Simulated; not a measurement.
# 7 guesses for As₂S and where they end

Theory: DFT PBE, scalar-relativistic, plane waves, PAW. Settings: cutoff 420 eV, Γ-centred meshes spaced at most about 0.3 Å⁻¹, and about 0.25 Å⁻¹ or finer for metals (2π included), Gaussian smearing. No spin polarisation in the final relaxations.

Each guess was relaxed in cell and atoms at zero pressure, within the symmetry of its start. All energies are static (0 K, no zero-point motion). Coordination counts S atoms around As (those within 1.25 times the shortest such distance or 1.15 times the sum of covalent radii; the shortest distance is added where it is long for a bond; a slash parts the counts of unlike sites).

| guess | made from | start group | V start (Å³/atom) | end group | V end (Å³/atom) | coordination at the end | gap on mesh (eV) | E over the lowest end (meV/atom) |
| --- | --- | --- | --- | --- | --- | --- | --- | --- |
| 1 | ZrNi2 type | Fd-3m | 26.5 | Fd-3m | 19.2 | As 6 from 3.2 Å | 0 | 589 |
| 2 | In2Pt type | Fm-3m | 22.8 | Fm-3m (anti-fluorite) | 20.9 | As 4 from 2.7 Å | 0 | 578 |
| 3 | InCu2 type | P6_3/mmc | 19.5 | P6_3/mmc | 18.5 | As 5 from 2.7 Å/6 from 3.1 Å | 0 | 400 |
| 4 | SiPt2 type | I4/mmm | 23.3 | ? | ? | ? | ? | ? |
| 5 | Bi2Pt type | P-3m1 | 24.8 | P-3m1 (anti-cadmium iodide) | 19.6 | As 3 from 2.7 Å | 0 | 0 |
| 6 | TmSi2 type | P6/mmm | 21.8 | P6/mmm | 18.8 | As 6 from 3.1 Å | 0 | 356 |
| 7 | Hg2Rh type | P4/mmm | 21.8 | P4/mmm | 21.1 | As 4 from 2.9 Å | 0 | 269 |

Guess 4 as it starts:

```
CELL_PARAMETERS angstrom
-2.26230 2.26230 3.41695
2.26230 -2.26230 3.41695
2.26230 2.26230 -3.41695
ATOMIC_POSITIONS crystal
As 0.75000 0.25000 0.50000
As 0.25000 0.75000 0.50000
S 0.00000 0.00000 0.00000
```

**Question.** Fill in the missing row: what does this guess relax into, and where does it rank?

**Answer.** It ends in space group I4/mmm (No. 139), with a = 3.801 Å, c = 8.789 Å, 21.2 Å³/atom and no gap. It lies 0.31 eV/atom over the lowest end, above guess 7 and below guess 6. Counting S atoms around As, this end has As 4 from 2.9 Å and the lowest (guess 5) has As 3 from 2.7 Å. The lowest (guess 5) holds As–As nets (shortest 2.61 Å); in this end the shortest As–As distance is 2.69 Å, near bonding range too.

```cif
data_structure
_symmetry_space_group_name_H-M 'I4/mmm'
_symmetry_Int_Tables_number 139
_cell_length_a 3.8009
_cell_length_b 3.8009
_cell_length_c 8.7890
_cell_angle_alpha 90.000
_cell_angle_beta 90.000
_cell_angle_gamma 90.000
_cell_volume 126.97
loop_
_atom_site_label
_atom_site_type_symbol
_atom_site_symmetry_multiplicity
_atom_site_Wyckoff_symbol
_atom_site_fract_x
_atom_site_fract_y
_atom_site_fract_z
_atom_site_occupancy
As1 As 4 d 0.00000 0.50000 0.25000 1
S1 S 2 a 0.00000 0.00000 0.00000 1
```

Energies over the elements count from the elements' standard structures at the same level, with no fitted energy shifts.

**Question.** Is the lowest end bound against the elements?

**Answer.** No: its formation energy is +0.17 eV/atom. It can't be a ground state, since the elements alone are lower.

For metals, differences of a few meV/atom aren't resolved. The reference forms of As and S are held partly by dispersion forces, which this level lacks. Cells relaxed within their symmetry can be saddle points; a later kick test found a lower structure for As2S P4/mmm. A lower structure may well exist outside this small set. Some types were kept out of the candidates beforehand, so the set may lack a known form.

Cost: 7 of the runs behind this (PBE cell relaxation; inputs of 3 to 6 atoms) took 6.3 to 78 s of wall time each (median 14 s), on one thread of AMD EPYC 9R45 (Zen 5). Launch command: `dft run input.yaml --threads 1 --pin off --max-ram 2560MiB --backend cpu --events-out ev --progress --plain --runs-dir out`. The hosts were shared, and the program was a development build.
